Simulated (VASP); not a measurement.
From an unnamed-code input to VASP: ScAlN2 (distorted ordered alloy on wurtzite lattice)

Unnamed-code input

```yaml
crystal:
  lattice:
    - [3.4113, -0.0382, 0.0223]
    - [-1.7387, 2.848, -0.0452]
    - [0.0346, -0.0612, 5.1116]
  atoms:
    - { symbol: Al, position: [0.3011, 0.6648, 0.0216] }
    - { symbol: Sc, position: [0.6486, 0.309, 0.4967] }
    - { symbol: "N", position: [0.3479, 0.7047, 0.3736] }
    - { symbol: "N", position: [0.6687, 0.3267, 0.9096] }
kpoints:
  mp_grid: { grid: [8, 8, 4] }
hamiltonian:
  xc: pbe
scf:
  occupations: { method: fermi_dirac, width: 0.02 }
  n_extra_bands: 5
output:
  forces: true
  stress: true
  eigenvalues: true
```

Question: Translate this input to VASP.

Answer: 

INCAR

```
PREC = Accurate
ISIF = 2
LASPH = .TRUE.
SIGMA = 0.02
NBANDS = 20
NELM = 120
LREAL = .FALSE.
GGA = PE
IBRION = -1
EDIFF = 1E-7
LCHARG = .FALSE.
LWAVE = .FALSE.
ISMEAR = -1
ENCUT = 520
NSW = 0
```

KPOINTS

```
KPOINTS created by Atomic Simulation Environment
0
Gamma
8 8 4
0 0 0
```

POSCAR

```
Al Sc N
 1.0000000000000000
     3.4113000000000002   -0.0382000000000000    0.0223000000000000
    -1.7386999999999999    2.8479999999999999   -0.0452000000000000
     0.0346000000000000   -0.0612000000000000    5.1116000000000001
 Al  Sc  N
   1   1   2
Cartesian
 -0.1279979699999998  1.8805264599999996  0.0870761300000000
  1.6924967000000000  0.8248574399999999  2.5394286999999998
 -0.0255440599999999  1.9708314999999998  1.8855994899999999
  1.7445751800000000  0.8492297400000000  4.6496565299999997
```

VASP ran with the recommended PBE PAW datasets (24 valence electrons in the cell). Other inputs would serve too.

```csv
,unnamed code,VASP
gap between bands v and c on the k mesh,3.29 eV,3.28 eV
least direct gap on the k mesh,3.34 eV,3.33 eV
pressure,9.0 GPa,9.5 GPa
largest force,4.46 eV/Å,4.59 eV/Å
```

Datasets and cutoffs are each program's own. VASP's cell holds 24 valence electrons and the unnamed code's 24. The unnamed code's stress includes a Pulay correction; VASP's doesn't.

The PBE single point behind this (4 atoms in its input) needed 2.7 min of wall time on one MPI rank of Intel Xeon Platinum 8488C. Command: `mpirun -np 1 vasp_std`. The host was shared, so the time is rough.
